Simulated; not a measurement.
**Calculated with an electronic-structure code: YbBi, relaxation**

input.yaml:

```yaml
crystal:
  lattice:
    - [0.0, 3.064968, 3.064968]
    - [3.064968, 0.0, 3.064968]
    - [3.064968, 3.064968, 0.0]
  atoms:
    - { symbol: Yb, position: [0.0, 0.0, 0.0] }
    - { symbol: Bi, position: [0.5, 0.5, 0.5] }
kpoints:
  mp_grid: { grid: [7, 7, 7], shift: [0, 0, 0] }
magnetization:
  spin_polarized: false
scf:
  occupations: { method: fermi_dirac }
  lower_state_search: "off"
hamiltonian:
  pseudopotentials: { kind: paw }
  xc: pbe
basis:
  ecutwfc: 420
  fft_grid_basis: typed
relax:
  max_steps: 60
  cell: { p_target: 0.0 }
output:
  forces: true
  stress: true
  eigenvalues: true
  bader: true
  populations: true
  elf: true
  write_potential: true
  volumetric_format: npy
  dos:
    e_range: [-12, 8]
    de: 0.05
    projected: { site_lists: { Bi: [Bi], Yb: [Yb] } }
checkpoint:
  read: saved_state
```

The command:

```bash
dft run input.yaml --threads 2 --pin off --max-ram 2560MiB --backend cpu --events-out ev --progress --plain --runs-dir out
```

Origin of the cell: a known structure type with other elements, at an estimated volume, so it need not be a known compound.

The smearing width isn't typed, so it takes its default of 0.1 eV.

The saved state is a converged single point of the same cell.

Steps («new basis» is an SCF on plane waves selected anew at the same cell):

```
step  ΔF (meV/atom)  max force component (eV/Å)  P (GPa)  volume (Å³)  SCF iterations   step was
   1            0.0                       0.000     6.45        57.58               7   accepted
   2          -70.2                       0.000    -0.47        66.42               9   accepted
   3          -70.9                       0.000    -0.09        65.74               6   accepted
   4          -70.9                       0.000    -0.01        65.59               6   accepted
   5          -71.6                       0.000     0.00        65.59               7  new basis
```

Step 1, with forces in eV/Å:

```xyz
2
Lattice="0.000 3.065 3.065 3.065 0.000 3.065 3.065 3.065 0.000" Properties=species:S:1:pos:R:3:forces:R:3 pbc="T T T" step=1
Yb    0.000    0.000    0.000    0.000    0.000    0.000
Bi    3.065    3.065    3.065    0.000    0.000    0.000
```

Step 2, with forces in eV/Å:

```xyz
2
Lattice="0.000 3.214 3.214 3.214 0.000 3.214 3.214 3.214 0.000" Properties=species:S:1:pos:R:3:forces:R:3 pbc="T T T" step=2
Yb    0.000    0.000    0.000    0.000    0.000    0.000
Bi    3.214    3.214    3.214    0.000    0.000    0.000
```

Step 5, with forces in eV/Å:

```xyz
2
Lattice="0.000 3.201 3.201 3.201 0.000 3.201 3.201 3.201 0.000" Properties=species:S:1:pos:R:3:forces:R:3 pbc="T T T" step=5
Yb    0.000    0.000    0.000    0.000    0.000    0.000
Bi    3.201    3.201    3.201    0.000    0.000    0.000
```

```yaml
Free_energy_lowered_by: 71.6 meV/atom
Volume_change: 13.89 %
Final_pressure: 0.00 GPa
Relaxation_steps_listed: 5
```

Caveats: f shells without a U or exact exchange are poorly placed; no spin polarisation, so a magnetic state may lie lower; no spin-orbit coupling, though heavy elements are present; the relaxation held the start's symmetry, so the end may be a saddle point.

The run took 11 s on 2 threads of Arm Neoverse V1 (shared host), peak memory 0.38 GiB, from a saved density.
